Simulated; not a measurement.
What DFT gives for Sr8Ti7O24

```
CELL_PARAMETERS angstrom
7.74911 0.00000 0.00000
0.00000 7.74911 0.00000
0.00000 0.00000 7.74911
ATOMIC_POSITIONS crystal
Ti 0.00000 0.00000 0.50000
Ti 0.00000 0.50000 0.00000
Ti 0.00000 0.50000 0.50000
Ti 0.50000 0.00000 0.00000
Ti 0.50000 0.00000 0.50000
Ti 0.50000 0.50000 0.00000
Ti 0.50000 0.50000 0.50000
O 0.25000 0.00000 0.00000
O 0.25000 0.00000 0.50000
O 0.25000 0.50000 0.00000
O 0.25000 0.50000 0.50000
O 0.75000 0.00000 0.00000
O 0.75000 0.00000 0.50000
O 0.75000 0.50000 0.00000
O 0.75000 0.50000 0.50000
O 0.00000 0.25000 0.00000
O 0.00000 0.25000 0.50000
O 0.00000 0.75000 0.00000
O 0.00000 0.75000 0.50000
O 0.50000 0.25000 0.00000
O 0.50000 0.25000 0.50000
O 0.50000 0.75000 0.00000
O 0.50000 0.75000 0.50000
O 0.00000 0.00000 0.25000
O 0.00000 0.00000 0.75000
O 0.00000 0.50000 0.25000
O 0.00000 0.50000 0.75000
O 0.50000 0.00000 0.25000
O 0.50000 0.00000 0.75000
O 0.50000 0.50000 0.25000
O 0.50000 0.50000 0.75000
Sr 0.25000 0.25000 0.25000
Sr 0.25000 0.25000 0.75000
Sr 0.25000 0.75000 0.25000
Sr 0.25000 0.75000 0.75000
Sr 0.75000 0.25000 0.25000
Sr 0.75000 0.25000 0.75000
Sr 0.75000 0.75000 0.25000
Sr 0.75000 0.75000 0.75000
```

Level: PBE, collinear spin; 420 eV; 3×3×3 (shifted by 0.5, 0.5, 0.5 steps) mesh; gaussian occupations (width 0.0255 eV); the program, fixed geometry.

Magnetic state (reached from a saved solution, and it need not be the lowest): O8 up, O12 up, O16 up, O18 up, O24 up, O25 up.

Task: Is it stable against the elements?

Result: -2.82 eV an atom against the elements' usual phases (free molecules for gases, crystals otherwise, with no correction for O₂ or N₂), so it is bound against them; other compounds may still compete. Relaxing would lower it.

Task: Where is the largest force?

Result: The largest is on O24 (and as large on other atoms): 0.96 eV/Å, components (0.00, 0.00, 0.96). It makes 0° with the line to a nearest neighbour, Ti1 at 1.94 Å, pointing towards it.

Task: What do density and ELF say about some of the short contacts?

Result: Ti–O at 1.94 Å: least valence density 0.73 e/Å³ and ELF 0.19 there. Sr–O at 2.74 Å: least valence density 0.15 e/Å³ and ELF 0.06 there. Both are smooth PAW fields, read partly inside the augmentation spheres.

Task: Is the cell too large or too small?

Result: The pressure is 7.1 GPa (compression positive), so with the atoms held at these fractions the cell would first expand; the forces are large, so a full relaxation may end otherwise.

Task: What happens at the Fermi level?

Result: It is a metal, with about 15 states/eV a cell as the mean within 0.25 eV of the Fermi level, mostly O p (96 %).

Task: Give the spin moments.

Result: O8 +0.56, O12 +0.56, O16 +0.56, O18 +0.56, O24 +0.56, O25 +0.56 μB of spin moment in Bader basins; net size 4.00 μB a cell.

Task: How is the charge shared?

Result: Bader charges in e: Sr +1.59, Ti +2.18 to +2.24, O -1.27 to -0.93. In the mean Ti gives up most and O takes most.

Origin: a cell with a point defect, so it need not be a known compound.

The run behind this (39 atoms in its input) needed 1.7 min on 4 threads (processor not recorded). The program was a development build.
